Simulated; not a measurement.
## Na started on a Zn site in wurtzite ZnO, 96 atoms, charge +1

All numbers come from an electronic-structure code (PAW, plane waves, no spin–orbit coupling) at the single k point (¼, ¼, ¼) without its symmetry partners. The atoms were relaxed with PBEsol in a fixed cell; other functionals are single points on those atoms unless said otherwise. The valence top and gap of the host come from its small cell on a dense mesh, with the band extrema sought between the mesh points, lined up by the mean potential, PBEsol gap 0.70 eV, r²SCAN gap 1.24 eV. The charge correction uses an assumed dielectric constant of 8.3.

Cell: a = 9.690 Å, b = 11.189 Å, c = 10.429 Å, α = 90.00°, β = 90.00°, γ = 90.00°.

Nearest atoms after relaxation, from the placed atom (for vacancies from the middle of the vacant sites): O at 2.18 Å, O at 2.19 Å, O at 2.19 Å, O at 2.20 Å, Zn at 3.22 Å, Zn at 3.22 Å, Zn at 3.22 Å, Zn at 3.23 Å.

Chemical potentials μ are those of reference phases of the elements at zero temperature by the same functional (the usual solids, diamond for C, grey Sn, and the molecules H2, N2, O2, F2, Cl2, Br2 and S8).

| functional | E(defect) − E(host) − Σ nμ + q·E_VBM (eV) | monopole (eV) | alignment (eV) | formation energy at E_F = VBM (eV) | moment (μB) | wall time, shared host |
| --- | --- | --- | --- | --- | --- | --- |
| PBEsol | 1.65 | 0.24 | -0.20 | 1.69 | 0.0 | 9.4 s on NVIDIA H100 (relaxation) |
| r²SCAN | 1.91 | 0.24 | -0.20 | 1.95 | 0.0 | 12 s on NVIDIA H100 |

r²SCAN one-electron levels near the gap (the ten most localised at most), from the host's valence top, not corrected for the charge's images:

```tsv
level (eV)	spin	filling	atoms sharing it	element of the atom with most weight
-0.30	up	1.00	63.4	spread
-0.30	down	1.00	63.4	spread
-0.28	up	1.00	69.3	spread
-0.28	down	1.00	69.3	spread
-0.24	up	1.00	60.5	spread
-0.24	down	1.00	60.6	spread
-0.19	down	1.00	56.3	spread
-0.19	up	1.00	56.4	spread
-0.06	up	0.97	71.7	spread
-0.06	down	0.97	71.7	spread
```

The charge may sit partly in a band of the host, at the cell's one k point and not at the band edge; then the formation energy is too high and the charge correction doesn't apply as it stands.

PBEsol tends to spread a hole over several anions where a hybrid would trap it on one, and single points on PBEsol atoms lack that distortion.

All elements are taken at their own reference at once; growth conditions shift these energies, within the limits that competing phases set.

One k point and a cell of this size can leave errors of several tenths of an eV in such numbers.
